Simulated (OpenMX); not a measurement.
The system is TiP.

```
Ti P
1.0
     2.15385   -1.92905    0.00000
     2.15385    1.92905    0.00000
    -1.97811    0.00000    4.25611
Ti P
1 1
Direct
  0.00000 0.00000 0.00000
  0.00000 0.00000 0.50000
```

The cell was built by a generator and needn't be a form met in nature.

Base run:

* Program: OpenMX 3.8.5
* Functional: PBE
* Dispersion: D3
* Potentials or basis: OpenMX 2013 PBE set, Ti7.0-s3p2d2, P7.0-s2p2d1f1, grid cutoff 400 Ry
* k mesh: 7 × 7 × 5
* Occupations: fermi-dirac, width 0.05 eV
* Spin: no spin polarisation

Its results: band gap on the k mesh none (metal or under the smearing width); pressure -6.2 GPa.

Problem. After a change of settings the same cell gave: band gap on the k mesh none (metal or under the smearing width); pressure -2.7 GPa. Which change was it?
A. dispersion from D3 to none
B. dispersion from D3 to D3(BJ)
C. dispersion from D3 to D4

Solution. A.

Dispersion adds attraction, which lowers the pressure at fixed volume and, as a term added to the energy, leaves the levels alone.

Caveats: the basis of atomic orbitals isn't converged, which shifts pressures, moduli and gaps; pairwise dispersion overbinds metals, which lowers pressure and volume (some runs).

Not every run made on this cell is shown here.

Wall-clock times with 2 atoms in the input: PBE+D3 single point, 2.4 min; PBE+D4 single point, 2.4 min; PBE+D3(BJ) single point, 2.5 min; PBE single point, 2.6 min. They ran on one thread of Intel Xeon 6975P-C (Granite Rapids). The times give a sense of scale, and aren't a controlled comparison. The hosts were shared with other jobs.
